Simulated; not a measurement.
Computed with an electronic-structure code, DFT PBE, scalar-relativistic, plane waves, PAW. Cutoff 420 eV, Γ-centred meshes of about 0.25 Å⁻¹ or finer for metals and 0.3 Å⁻¹ for insulators (2π included), Gaussian smearing. No spin polarisation.

This relaxed ZrMo₃C cell comes from a structure search over trial cells.

```cif
data_structure
_symmetry_space_group_name_H-M 'P4/nmm:1'
_symmetry_Int_Tables_number 129
_cell_length_a 3.2615
_cell_length_b 3.2615
_cell_length_c 14.0215
_cell_angle_alpha 90.000
_cell_angle_beta 90.000
_cell_angle_gamma 90.000
_cell_volume 149.15
loop_
_atom_site_label
_atom_site_type_symbol
_atom_site_symmetry_multiplicity
_atom_site_Wyckoff_symbol
_atom_site_fract_x
_atom_site_fract_y
_atom_site_fract_z
_atom_site_occupancy
Zr1 Zr 2 c 0.00000 0.50000 0.91905 1
Mo1 Mo 2 c 0.50000 0.00000 0.55182 1
Mo2 Mo 2 c 0.50000 0.00000 0.76778 1
Mo3 Mo 2 c 0.50000 0.00000 0.32937 1
C1 C 2 c 0.50000 0.00000 0.91562 1
```

Problem. Is it a true minimum?

Solution. As far as tested, yes. The phonons on a 2×2×1 q mesh of the computed 10-atom cell show no imaginary mode. (Phonon run: 10×10×4 k mesh, Gaussian smearing of 0.10 eV.) After random moves of the atoms it relaxes back. The optical modes at Γ run from 68 to 575 cm⁻¹, and the highest mode on the mesh lies at 645 cm⁻¹. Around Zr lie 5 C at 2.31–2.32 Å, 4 Mo at 3.13 Å, 8 Zr at 3.24–3.26 Å and 1 Mo at 3.48 Å; Mo on its first site has 8 Mo at 2.73–2.84 Å and 6 Mo at 3.03–3.26 Å; Mo on its second site has 1 C at 2.07 Å, 4 Mo at 2.68 Å, 1 Mo at 3.03 Å, 4 Zr at 3.13 Å and 4 Mo at 3.26 Å; around C lie 1 Mo at 2.07 Å and 5 Zr at 2.31–2.32 Å; 1 more site not described.

Phonons of metals hang on the k mesh and the smearing.

Wall-clock times, where recorded: PBE cell relaxation (10 atoms), 8 min on one thread; PBE phonon run, 43 min on 3 threads. They ran on Intel Xeon at 2.5 GHz (Skylake/Cascade Lake). Launch command of the longer: `dft run input.yaml --threads 3 --pin off --max-ram 7680MiB --backend cpu --events-out ev --progress --plain --runs-dir out`. Each time covers all that its run computed. The hosts were shared, so the times are rough. The program was a development build.
